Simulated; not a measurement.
Relaxing an invented InGaO structure

All numbers below come from DFT PBE, scalar-relativistic, plane waves, PAW. Cutoff 420 eV, Gaussian smearing, Γ-centred meshes. Cell and atoms relax first on a coarse mesh, the cell is then made exact in the group found at 0.06 to 0.08 Å, and last on a converged mesh; the steps can't lower the symmetry of their start. No spin polarisation.

This trial cell of InGaO was written down by chemical analogy (P-3m1, No. 164). Its size is a guess.

```xyz
6
Lattice="3.2000 0.0000 0.0000 -1.6000 2.7713 0.0000 0.0000 0.0000 11.4000" Properties=species:S:1:pos:R:3 pbc="T T T"
In    0.0000    1.8475    6.9540
In    1.6000    0.9238    4.4460
Ga    0.0000    0.0000    1.2540
Ga    0.0000    0.0000   10.1460
O     0.0000    1.8475    2.0178
O     1.6000    0.9238    9.3822
```

Energies over the elements count from the elements' standard structures at the same level (O₂ as a molecule), with no fitted energy shifts.

Task: Which structure results?

Result: The symmetry stays P-3m1 (No. 164). The volume per atom grows by 22.3 %, from 16.8 to 20.6 Å³. The shortest distance goes from 2.00 Å (Ga–O) to 1.96 Å (Ga–O). The ratio c/a of the conventional cell changes by a factor of 1.29. Conventional cell: a = 3.143 Å, c = 14.448 Å. Around In lie 6 In at 3.14 Å and 3 In at 3.47 Å; around Ga lie 3 O at 1.96 Å and 1 Ga at 2.52 Å; O is surrounded by 3 Ga at 1.96 Å.

```cif
data_structure
_symmetry_space_group_name_H-M 'P 1'
_symmetry_Int_Tables_number 1
_cell_length_a 3.1432
_cell_length_b 3.1432
_cell_length_c 14.4479
_cell_angle_alpha 90.000
_cell_angle_beta 90.000
_cell_angle_gamma 120.000
_cell_volume 123.62
loop_
_atom_site_label
_atom_site_type_symbol
_atom_site_fract_x
_atom_site_fract_y
_atom_site_fract_z
_atom_site_occupancy
In1 In 0.33333 0.66667 0.60223 1
In2 In 0.66667 0.33333 0.39777 1
Ga1 Ga 0.00000 0.00000 0.08712 1
Ga2 Ga 0.00000 0.00000 0.91288 1
O1 O 0.33333 0.66667 0.13747 1
O2 O 0.66667 0.33333 0.86253 1
```

Task: Give its energy and gap.

Result: The energy over the elements is −0.90 eV/atom and the gap on the 12×12×4 mesh of the 6-atom cell is 0 eV (a metal).

It lies below the elements, which doesn't yet make it stable against other compounds or structures.

The last run used Gaussian smearing of 0.10 eV. No dispersion correction is applied, so the spacing and binding between layers, chains or molecules are poorly described. A later test with randomly moved atoms ended 4 meV/atom lower on a coarse mesh, in P1 at a loose tolerance, which is no clear verdict on its stability.

Wall time of the runs with 6 atoms in the input, where recorded: PBE single point (2 runs), 28 to 29 s each; PBE cell relaxation (3 runs), 41 s to 5.2 min each. They ran on one thread of Intel Xeon at 2.5 GHz (Skylake/Cascade Lake). Launch command: `dft run input.yaml --threads 1 --pin off --max-ram 2560MiB --backend cpu --events-out ev --progress --plain --runs-dir out`. Each time covers all that its run computed. The hosts were shared with other jobs. The program was a development build.
